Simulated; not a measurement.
Level of theory: DFT PBE, scalar-relativistic, plane waves, PAW. Settings: cutoff 420 eV, Γ-centred meshes spaced at most about 0.3 Å⁻¹, and about 0.25 Å⁻¹ or finer for metals (2π included), Gaussian smearing. No spin polarisation.

These are static total energies at zero pressure.

Compare these two cells of Mg6ZrN, each relaxed at this level.

A.

Space group P3m1 (No. 156). a = 3.221 Å, b = 3.221 Å, c = 18.008 Å, α = 90.00°, β = 90.00°, γ = 120.00°
| atom | site | symmetry | x | y | z |
| --- | --- | --- | --- | --- | --- |
| Mg | 1b | 3m. | 0.3333 | 0.6667 | 0.1388 |
| Mg | 1a | 3m. | 0.0000 | 0.0000 | 0.2861 |
| Mg | 1c | 3m. | 0.6667 | 0.3333 | 0.8567 |
| Mg | 1b | 3m. | 0.3333 | 0.6667 | 0.4281 |
| Mg | 1a | 3m. | 0.0000 | 0.0000 | 0.5692 |
| Mg | 1b | 3m. | 0.3333 | 0.6667 | 0.7115 |
| Zr | 1a | 3m. | 0.0000 | 0.0000 | 0.0023 |
| N | 1c | 3m. | 0.6667 | 0.3333 | 0.0723 |

B.

Space group P4/nmm:1 (No. 129). a = 3.234 Å, b = 3.234 Å, c = 30.979 Å, α = 90.00°, β = 90.00°, γ = 90.00°
```csv
atom,site,symmetry,x,y,z
Mg,2c,4mm,0.5000,0.0000,0.6076
Mg,2c,4mm,0.0000,0.5000,0.5358
Mg,2c,4mm,0.0000,0.5000,0.8217
Mg,2c,4mm,0.5000,0.0000,0.7509
Mg,2c,4mm,0.0000,0.5000,0.6794
Mg,2c,4mm,0.0000,0.5000,0.1096
Zr,2c,4mm,0.0000,0.5000,0.9645
N,2c,4mm,0.0000,0.5000,0.0368
```

Task: Which is lower in energy, and by how much?

Result: B is lower, by 108 meV/atom. A has space group P3m1 (No. 156), 20.2 Å³/atom and no gap on its mesh; B has space group P4/nmm (No. 129), 20.3 Å³/atom and no gap. Counting Mg or Zr atoms around N (for each partner element, those within 1.25 times its shortest distance or 1.15 times the sum of covalent radii, where it is the nearest in units of that sum or under 1.3; a plus sign parts groups by distance over the sum of covalent radii), A has N 3+3 and B has N 5+1. In A, around Mg on its first site lie 3 N at 2.21 Å, 3 Zr at 3.08 Å and 9 Mg at 3.22–3.24 Å; Zr has 3 N at 2.25 Å, 6 Mg at 3.08–3.21 Å and 6 Zr at 3.22 Å; around N lie 3 Mg at 2.21 Å and 3 Zr at 2.25 Å; 5 more sites not described. In B, Mg on its first site is surrounded by 12 Mg at 3.19–3.23 Å; Zr has 5 N at 2.24–2.29 Å, 8 Zr at 3.17–3.23 Å and 4 Mg at 3.24 Å; around N lie 5 Zr at 2.24–2.29 Å and 1 Mg at 2.26 Å; 5 more sites not described. Both come from invented guesses.

A magnetic state wasn't ruled out in cells without spin, among them P3m1. Cells relaxed within their symmetry can be saddle points.
